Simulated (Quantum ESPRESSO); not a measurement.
Write the native input for Quantum ESPRESSO 7.5 that does the following.

| Property | Result |
| --- | --- |
| Task | single point |
| Functional | PBE |
| Potentials or basis | JTH 2.0 PBE |
| Cutoff | 680 eV |
| Density cutoff | 4082 eV |
| k mesh | 4 × 4 × 4 |
| Occupations | gaussian, width 0.05 eV |
| Spin | collinear spin, ferromagnetic start |
| Starting moments | [7.0, 0.0] μB |
| Hubbard terms | Eu f U = 6 eV |
| Hubbard projectors | ortho-atomic |
| Double | 4 |
| Magnetic state asked for | free |
| Moments locked | none |
| Start of the occupations | atomic |
| Formal shell electrons | 1 f7 |
| Mixing beta | 0.3 |
| SCF threshold | 8e-08 Ry |
| Most SCF iterations | 120 |
| Mixing ndim | 12 |

Crystal: EuO.

```xyz
2
Lattice="3.4222 0.0000 0.0000 -1.7111 2.9637 0.0000 0.0000 0.0000 3.3399" Properties=species:S:1:pos:R:3 pbc="T T T"
Eu    0.0000    0.0000    0.0000
O     1.7111    0.9879    1.6700
```

Measurements of this composition are mostly on another form, of space group No. 225.

One way to write it, as run:

pw.in

```
&CONTROL
  calculation = 'scf'
  prefix = 'pwscf'
  outdir = './tmp'
  pseudo_dir = './pseudo'
  tprnfor = .true.
  tstress = .true.
  disk_io = 'nowf'
/
&SYSTEM
  ibrav = 0
  nat = 2
  ntyp = 2
  ecutwfc = 50
  ecutrho = 300
  nbnd = 21
  occupations = 'smearing'
  smearing = 'gaussian'
  degauss = 0.00367493
  nspin = 2
  starting_magnetization(1) = 0.4118
  starting_magnetization(2) = 0
/
&ELECTRONS
  conv_thr = 8d-08
  electron_maxstep = 120
  mixing_beta = 0.3
  mixing_ndim = 12
/
ATOMIC_SPECIES
Eu   151.9640 Eu.GGA_PBE-JTH.UPF
O     15.9990 O.GGA_PBE-JTH.UPF
CELL_PARAMETERS angstrom
   3.4222326400    0.0000000000    0.0000000000
  -1.7111163200    2.9637404100    0.0000000000
   0.0000000000    0.0000000000    3.3399295100
ATOMIC_POSITIONS crystal
Eu     0.0000000000    0.0000000000    0.0000000000
O      0.6666666667    0.3333333333    0.5000000000
K_POINTS automatic
4 4 4 0 0 0
HUBBARD {ortho-atomic}
U Eu-4f 6.0
```

Potentials or basis: JTH 2.0 PBE.

The run is started by

```console
$ OMP_NUM_THREADS=1 pw.x -in pw.in > pw.out
```

Results of the run:

- Pressure: 2.6 GPa
- Band gap on the k mesh: 0.05 eV, direct
- Net moment: 7.00 μB per cell
- Absolute moment: 7.19 μB per cell
- Site moments: Eu +6.67; O -0.08 μB
- Valence electrons inside the program's atomic spheres: Eu 13.86; O 6.50

Caveat: the k mesh is coarse (spacing up to 0.53 Å⁻¹), so the values aren't converged; spin-orbit coupling is left out, which moves the levels of the heavy elements; a cell with one magnetic atom can't hold antiferromagnetic order, which such compounds often take.

It took 36 s on 1 thread of Arm Neoverse V2, on a shared host, peak memory 0.24 GiB.
